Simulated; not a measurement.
**LiCu₂P₂, a slab in vacuum**

```
P Cu Li
1.0
     3.69928    0.00000    0.00000
    -1.95677    5.04301    0.00000
     0.00000    0.00000   17.55430
P Cu Li
4 4 2
Direct
  0.44206 0.80594 0.02329
  0.55316 0.13226 0.22970
  0.71980 0.46615 0.17874
  0.80609 0.70785 0.38147
  0.79203 0.53810 0.04414
  0.92049 0.83532 0.23831
  0.38141 0.71632 0.14420
  0.52011 0.01909 0.35049
  0.05651 0.16103 0.10682
  0.20885 0.38866 0.29625
```

Level: r2SCAN, no spin polarisation; 500 eV; 5×4×1 (shifted by 0, 0.5, 0 steps) mesh; fermi-dirac occupations (width 0.1 eV); the program, fixed geometry.

Q: Is there a gap?

A: It is a metal, with about 6.1 states/eV a cell as the mean within 0.25 eV of the Fermi level, mostly P p (69 %) and Cu d (20 %).

Q: Which atom feels the largest force, and which way?

A: The largest is on P2: 5.40 eV/Å, components (0.40, -5.13, 1.62). It makes 169° with the line to a nearest neighbour, P3 at 1.91 Å, pointing away from it.

Q: Give the Bader charges.

A: Bader charges in e: Li +0.89, Cu +0.15 to +0.21, P -0.67 to -0.06. In the mean Li gives up most and P takes most. There is one density maximum away from the nuclei.

Q: What is the formation energy?

A: 0.15 eV an atom against the elements' usual phases (free molecules for gases, crystals otherwise, with no correction for O₂ or N₂), so at this geometry it isn't bound against them. Relaxing would lower it.

Origin: a slab in vacuum, so it need not be a known compound. Caveats: the exchange-correlation potential is rough where the density is thin; many states at the Fermi level without spin polarisation, so a magnetic state may lie lower; the k mesh is coarse if the cell is a metal; atoms or cell far from equilibrium; stress is the mean over slab and vacuum.

The run behind this (10 atoms in its input) took 3.6 min on 2 threads (processor not recorded). The program was a development build.
